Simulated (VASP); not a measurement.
La2O3: work function with PBE+D3(BJ)

The system is La2O3, a slab with vacuum.

```
O La
1.0
     3.91709    0.00000    0.00000
    -1.95855    3.39230    0.00000
     0.00000    0.00000   30.51874
O La
9 6
Direct
  0.33333 0.66667 0.22963
  0.00000 0.00000 0.29998
  0.66667 0.33333 0.37080
  0.33333 0.66667 0.42915
  0.00000 0.00000 0.50000
  0.66667 0.33333 0.57085
  0.33333 0.66667 0.62920
  0.00000 0.00000 0.70002
  0.66667 0.33333 0.77037
  0.66667 0.33333 0.25003
  0.33333 0.66667 0.34908
  0.66667 0.33333 0.45084
  0.33333 0.66667 0.54916
  0.66667 0.33333 0.65092
  0.33333 0.66667 0.74997
```

The cell was built by a generator and needn't be a form met in nature.

```json
{"Program": "VASP 6.6.1", "Task": "work function", "Functional": "PBE", "Dispersion": "D3(BJ)", "Potentials or basis": "VASP PAW PBE potentials, release 64 (O, La)", "Cutoff": "520 eV", "k mesh": "8 × 8 × 1", "Occupations": "gaussian, width 0.03 eV", "Spin": "no spin polarisation", "Dipole correction": "yes", "Further INCAR settings": "ALGO = Normal; EDIFF = 1e-06"}
```

The largest force is 0.010 eV/Å and the band gap on the k mesh is 3.99 eV, indirect (least direct gap 4.03 eV). The dispersion energy per atom is -0.224 eV and the ionisation potential of the upper face is 5.56 eV.

Forces on the atoms (eV/Å):
```
O    0.000  0.000 -0.009
O    0.000  0.000 -0.001
O    0.000  0.000  0.000
O    0.000  0.000  0.007
O    0.000  0.000  0.000
O    0.000  0.000 -0.007
O    0.000  0.000  0.000
O    0.000  0.000  0.001
O    0.000  0.000  0.009
La   0.000  0.000  0.004
La   0.000  0.000 -0.010
La   0.000  0.000 -0.004
La   0.000  0.000  0.004
La   0.000  0.000  0.010
La   0.000  0.000 -0.004
```

Levels at points of the mesh, in eV from the valence-band top:
```csv
k point,band 58,band 59,band 60,band 61,band 62,band 63
"(0.00, 0.00, 0.00)",-0.23,-0.23,-0.20,4.17,4.20,4.43
"(0.50, 0.00, 0.00)",-0.25,-0.23,-0.04,3.99,4.15,4.36
```

Run time: 7.3 min on 4 MPI ranks on Intel(R) Xeon(R) Platinum 8488C (Sapphire Rapids), on a shared host, peak memory 0.6 GiB a rank.

Caveat: spin-orbit coupling is left out, which moves the levels of the heavy elements. Expect the measured gap to be larger: semilocal functionals such as PBE lack the derivative discontinuity.
